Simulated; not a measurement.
## YSi single point

The input, for the program (plane waves, PAW):

```yaml
crystal:
  lattice:
    - [3.901348, 0.0, 0.0]
    - [0.039295, -5.74667, 0.0]
    - [0.0, 0.0, 23.95151202]
  atoms:
    - { symbol: Si, position: [0.746002, 0.339625, 0.4528067] }
    - { symbol: Si, position: [0.722258, 0.608487, 0.62568111] }
    - { symbol: Si, position: [0.172472, 0.044409, 0.49008716] }
    - { symbol: Si, position: [0.202802, 0.303352, 0.64511635] }
    - { symbol: "Y", position: [0.716362, 0.761223, 0.40808753] }
    - { symbol: "Y", position: [0.718829, 0.100254, 0.5753342] }
    - { symbol: "Y", position: [0.25064, 0.300696, 0.35488365] }
    - { symbol: "Y", position: [0.318615, 0.557176, 0.52820935] }
kpoints:
  mp_grid: { grid: [5, 3, 1], shift: [0.0, 0.5, 0.0] }
magnetization:
  spin_polarized: false
scf:
  occupations: { method: fermi_dirac, width: 0.072 }
  lower_state_search: "off"
  max_iter: 200
hamiltonian:
  pseudopotentials: { kind: paw }
  xc: r2scan
efield:
  axis: 3
  dipole_correction: true
basis:
  ecutwfc: 500
  fft_grid_basis: typed
output:
  forces: true
  stress: true
  eigenvalues: true
  populations: true
  elf: true
  write_potential: true
  volumetric_format: npy
  dos:
    e_range: [-12, 8]
    de: 0.05
    projected: { site_lists: { Si: [Si], "Y": ["Y"] } }
    method: { smearing: { sigma: 0.1, scheme: gaussian } }
  write_potential_components: true
checkpoint:
  read: saved_state
```

Run as

```sh
dft run input.yaml --threads 2 --pin off --max-ram 2560MiB --backend cpu --events-out ev --progress --plain --runs-dir out
```

The run starts from an earlier solution of this cell. 

Excerpt of what it printed:

```
Pseudopotentials: kind: paw
Pseudopotential: Si, paw, valence charge 4, recommended cutoff 500 eV (meta_gga), Si.paw
Pseudopotential: Y, paw, valence charge 11, recommended cutoff 500 eV (meta_gga), Y.paw
Functional definition: r2SCAN
  exchange = r2scan_x(k0 = k0, k1 = k1, a1 = a1)
  correlation = r2scan_c
Crystal: 8 atoms, lattice volume = 536.987 Å³
Basis set: ecut = 500 eV, 13641 PW (Γ), exchange–correlation on 120×180×720 points (64 copies of the dense FFT grid, shifted against one another)
Bands: 38, of which v1, the nominal top of the filled ones, is band 30 counted from 1 (29 counted from 0)
Symmetry: 1 space group operations
Space group: P1 (ITA 1), of the structure as read, at distance tolerance 8.1e-5 Å
k-points: 8 of 15 (time reversal used)
Initial density: read from a saved state, or passed on in memory by an earlier SCF of this step, an earlier step, the calling program or the single point that the run made first
Functional: x = r2scan, c = r2scan; τ floored in thin density (d = 2e-4 eV/Å³)
SCF iter   1: F=-17995.2508 eV  Δρ=6.23e-4  dr2=4.61e-2  dr2_τ=6.19e-4  p=-0.238 e·Å  D=-8.01e-2 V/Å  ΔV_dip=1.92 eV  dr2_dipole=1.04e-2  V_vac-E_F(+/−)=5.34/3.42 eV
SCF iter   2: F=-17995.3002 eV  Δρ=2.94e-4  dr2=2.38e-3  dr2_τ=1.24e-4  p=-0.241 e·Å  D=-8.14e-2 V/Å  ΔV_dip=1.95 eV  dr2_dipole=2.04e-5  V_vac-E_F(+/−)=5.10/3.15 eV
SCF iter   3: F=-17995.3017 eV  Δρ=9.18e-5  dr2=3.56e-4  dr2_τ=4.32e-6  p=-0.243 e·Å  D=-8.18e-2 V/Å  ΔV_dip=1.96 eV  dr2_dipole=3.11e-5  V_vac-E_F(+/−)=5.12/3.17 eV
SCF iter   4: F=-17995.3020 eV  Δρ=3.35e-5  dr2=2.80e-5  dr2_τ=3.51e-7  p=-0.242 e·Å  D=-8.16e-2 V/Å  ΔV_dip=1.96 eV  dr2_dipole=4.60e-6  V_vac-E_F(+/−)=5.12/3.16 eV
SCF iter   5: F=-17995.3019 eV  Δρ=1.71e-5  dr2=5.13e-6  dr2_τ=1.34e-7  p=-0.242 e·Å  D=-8.17e-2 V/Å  ΔV_dip=1.96 eV  dr2_dipole=1.38e-7  V_vac-E_F(+/−)=5.12/3.16 eV
SCF iter   6: F=-17995.3019 eV  Δρ=6.43e-6  dr2=6.54e-7  dr2_τ=1.55e-8  p=-0.242 e·Å  D=-8.16e-2 V/Å  ΔV_dip=1.96 eV  dr2_dipole=1.76e-8  V_vac-E_F(+/−)=5.12/3.16 eV
SCF iter   7: F=-17995.3019 eV  Δρ=2.26e-6  dr2=6.97e-8  dr2_τ=1.76e-9  p=-0.242 e·Å  D=-8.16e-2 V/Å  ΔV_dip=1.96 eV  dr2_dipole=2.43e-10  V_vac-E_F(+/−)=5.12/3.16 eV
Free energy (F): -17995.3019 eV
Harris-Foulkes:  -17995.3019 eV  (|F-HF|=2.55e-8)
Internal energy: -17995.2125 eV  (E = F + TS)
E sigma→0 (E₀):  -17995.2572 eV
Entropy (-TS):   -0.0894 eV (-11.171 meV/atom)
Fermi energy:    0.7257 eV
Dipole field:    D = -0.0816 V/Å  (p = -0.2422 e·Å, saw-weighted, corrected)
Work function:   Φ+ = 5.1171 eV   Φ− = 3.1622 eV
Levels:          The Fermi level and band energies are counted from a zero that moves with the ramp; work functions are not
--- Per-component energies (eV) ---
  E_band       = -976.6124
  E_kinetic    = 1371.0457
  E_local      = -28067.4638  (includes V_loc(G=0)·N_el)
  E_nonlocal   = 297.7392
  E_hartree    = 13327.1780
  E_xc         = -873.2526
  E_vxc        = -1080.8382  (∫ρ·V_xc dr)
  E_paw        = -13443.1186  (= ΣΔE_a)
  E_vpaw       = -206.7108  (= ΣTr[D̂ρ^β])
  E_aug_tail   = 0.0000  (compensation charges beyond the density's cutoff)
  E_vtau       = 56.4439  (kinetic-family band-sum trace: ∫τ·v_τ [+ j·A + Jᵃ·Aᵃ] dr)
  E_efield     = 0.0099  (sawtooth field / dipole correction)
  E_vefield    = -1.1797  (∫n·V_field dr)
  E_ewald      = 9393.5712
  E_core_change = -0.9215  (= ΣΔE_core)
  E_smearing   = -0.0894  (= −TS)
--- Forces (eV/Å), atoms counted from 1 ---
  atom   1  Si     0.6190     2.1489     0.1698
  atom   2  Si     0.4927     2.0417     0.3522
  atom   3  Si     1.1637    -0.0696    -1.7453
  atom   4  Si     0.3259    -2.5064    -0.4433
  atom   5  Y      0.3005    -2.1286    -0.1507
  atom   6  Y     -0.3889     0.6946     0.8349
  atom   7  Y     -0.2918     0.4550     1.0391
  atom   8  Y     -2.2211    -0.6356    -0.0567
--- Stress (GPa, compression-positive) ---
       -1.3682       0.5983      -0.0626
        0.5983      -1.0614      -0.3132
       -0.0626      -0.3132      -0.6176
  P = ⅓ Tr σ = -1.0157 GPa (-10.157 kbar)
```

Origin: a slab in vacuum, so it need not be a known compound. Caveats: the exchange-correlation potential is rough where the density is thin; the k mesh is coarse if the cell is a metal; atoms or cell far from equilibrium; stress is the mean over slab and vacuum.

The run behind this (8 atoms in its input) needed 76 s of wall time on 2 threads (processor not recorded). The program was a development build.
